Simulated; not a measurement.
Input, command and steps of a relaxation.

```yaml
crystal:
  lattice:
    - [-4.7451206352, -3.2251078881, 0.1772256513]
    - [-0.2208670755, 3.2687493123, 4.6662451309]
    - [-4.8384628258, 3.49567573, -4.6723044731]
  atoms:
    - { symbol: Si, position: [0.4127008374, 0.1047436671, 0.6946020062] }
    - { symbol: Si, position: [0.7526569451, 0.7580301322, 0.6844428667] }
    - { symbol: Si, position: [0.3016941565, 0.6548481507, 0.7151022713] }
    - { symbol: Ca, position: [0.5694486302, 0.3662376861, 0.3945980904] }
    - { symbol: Ca, position: [0.712941567, 0.8818264816, 0.3198980995] }
    - { symbol: Ca, position: [0.1669881611, 0.7762954888, 0.3859338665] }
    - { symbol: Ti, position: [0.0126611683, 0.9278674398, 0.9265534481] }
    - { symbol: Ti, position: [0.9312632341, 0.2767319364, 0.6861850118] }
    - { symbol: Ti, position: [0.4835416812, 0.4941082185, 0.9424533067] }
    - { symbol: Zn, position: [0.5418499197, 0.0348496695, 0.9967166027] }
    - { symbol: Zn, position: [0.1548157606, 0.2590959994, 0.2203201945] }
    - { symbol: Zn, position: [0.9422114581, 0.4576151769, 0.0351452685] }
  symmetry: { detect: false }
basis:
  ecutwfc: 420
kpoints:
  mp_grid: { grid: [4, 4, 3] }
hamiltonian:
  xc: pbe
scf:
  occupations: { method: gaussian, width: 0.1 }
  lower_state_search: "off"
output:
  forces: true
  stress: true
  eigenvalues: true
relax:
  adjacent_minimum: "off"
  f_tol: 0.04
  max_steps: 25
  cell: { stress_tol: 0.3 }
```

```bash
dft run input.yaml --threads 4 --pin off --max-ram 9216MiB --backend cpu --events-out ev --progress --plain --runs-dir out
```

The calculation used DFT PBE, scalar-relativistic, plane waves, PAW.

Of 4 frames 3 are shown, positions in Å and forces in eV/Å; the SCF threshold varies from step to step. Steps run on the plane waves of an earlier cell, with a Pulay correction in the pressure. The basis is chosen afresh for the last frame, the zero of the energies, and at times for earlier ones too; energy and pressure can step there, also at an unchanged geometry. Where two frames share a geometry here, they differ by under 2 meV/atom and 0.3 GPa.

```xyz
12
Lattice="-4.7451 -3.2251 0.1772 -0.2209 3.2687 4.6662 -4.8385 3.4957 -4.6723" Properties=species:S:1:pos:R:3:forces:R:3 pbc="T T T" step=1 free_energy_over_end_meV_per_atom=0.61 pressure_GPa=0.03
Si   -5.3423    1.4395   -2.6835    0.0143   -0.0019   -0.0269
Si   -7.0505    2.4430    0.4726    0.0502    0.0059   -0.0366
Si   -5.0362    3.6673   -0.2320   -0.1183    0.0618   -0.0259
Ca   -4.6922    0.7400   -0.0338   -0.0479    0.0238   -0.0056
Ca   -5.1256    1.7014    2.7465    0.0030    0.0148   -0.0303
Ca   -2.8312    3.3481    1.8488   -0.0288    0.0341   -0.0179
Ti   -4.7481    6.2311    0.0028   -0.0059   -0.0829    0.0102
Ti   -7.8002    0.2998   -1.7497   -0.0164   -0.0189    0.0241
Ti   -6.9636    3.3502   -2.0121    0.0846    0.0282    0.0674
Zn   -7.4014    1.8506   -4.3983    0.0228   -0.0131   -0.0024
Zn   -1.8579    1.1178    0.2070    0.0153   -0.0115    0.0000
Zn   -4.7420   -1.4200    2.1381    0.0271   -0.0401    0.0436
12
Lattice="-4.7549 -3.2539 0.1679 -0.2078 3.2925 4.6842 -4.8187 3.4699 -4.6671" Properties=species:S:1:pos:R:3:forces:R:3 pbc="T T T" step=2 free_energy_over_end_meV_per_atom=0.15 pressure_GPa=-0.08
Si   -5.3334    1.4091   -2.6862   -0.0297   -0.0055    0.0128
Si   -7.0279    2.4261    0.4798   -0.0178    0.0214    0.0201
Si   -5.0293    3.6667   -0.2215   -0.0257    0.0042   -0.0256
Ca   -4.6980    0.7266   -0.0346    0.0564   -0.0228    0.0010
Ca   -5.1120    1.6983    2.7471    0.0292   -0.0163    0.0223
Ca   -2.8192    3.3651    1.8539   -0.0005   -0.0257    0.0068
Ti   -4.7182    6.2184    0.0224    0.0023    0.0061    0.0302
Ti   -7.7898    0.2407   -1.7334   -0.0036    0.0347   -0.0480
Ti   -6.9300    3.3329   -1.9985    0.0026   -0.0251   -0.0207
Zn   -7.3887    1.8101   -4.3955    0.0075   -0.0103    0.0131
Zn   -1.8475    1.1149    0.2138   -0.0338    0.0277   -0.0186
Zn   -4.7389   -1.4505    2.1472    0.0127    0.0121    0.0060
12
Lattice="-4.7551 -3.2534 0.1651 -0.2067 3.2941 4.6806 -4.8220 3.4700 -4.6637" Properties=species:S:1:pos:R:3:forces:R:3 pbc="T T T" step=4 free_energy_over_end_meV_per_atom=0.00 pressure_GPa=-0.01
Si   -5.3389    1.4044   -2.6832   -0.0277   -0.0095   -0.0062
Si   -7.0305    2.4276    0.4798    0.0015    0.0162    0.0150
Si   -5.0347    3.6693   -0.2255   -0.0074    0.0001   -0.0213
Ca   -4.6905    0.7264   -0.0354    0.0103   -0.0052    0.0059
Ca   -5.1057    1.6962    2.7460   -0.0093   -0.0112    0.0075
Ca   -2.8210    3.3639    1.8533    0.0184    0.0025   -0.0032
Ti   -4.7212    6.2203    0.0287    0.0027    0.0133    0.0183
Ti   -7.7957    0.2485   -1.7432    0.0198   -0.0052   -0.0060
Ti   -6.9329    3.3302   -2.0014    0.0032   -0.0068   -0.0151
Zn   -7.3897    1.8079   -4.3925    0.0031   -0.0071    0.0006
Zn   -1.8489    1.1203    0.2107   -0.0165    0.0143   -0.0037
Zn   -4.7407   -1.4436    2.1435    0.0019   -0.0014    0.0082
```

The run took 21 s on 4 threads of Intel(R) Xeon(R) 6975P-C (Granite Rapids), with other jobs on the host, peak memory 0.9 GiB.

The k mesh is coarse.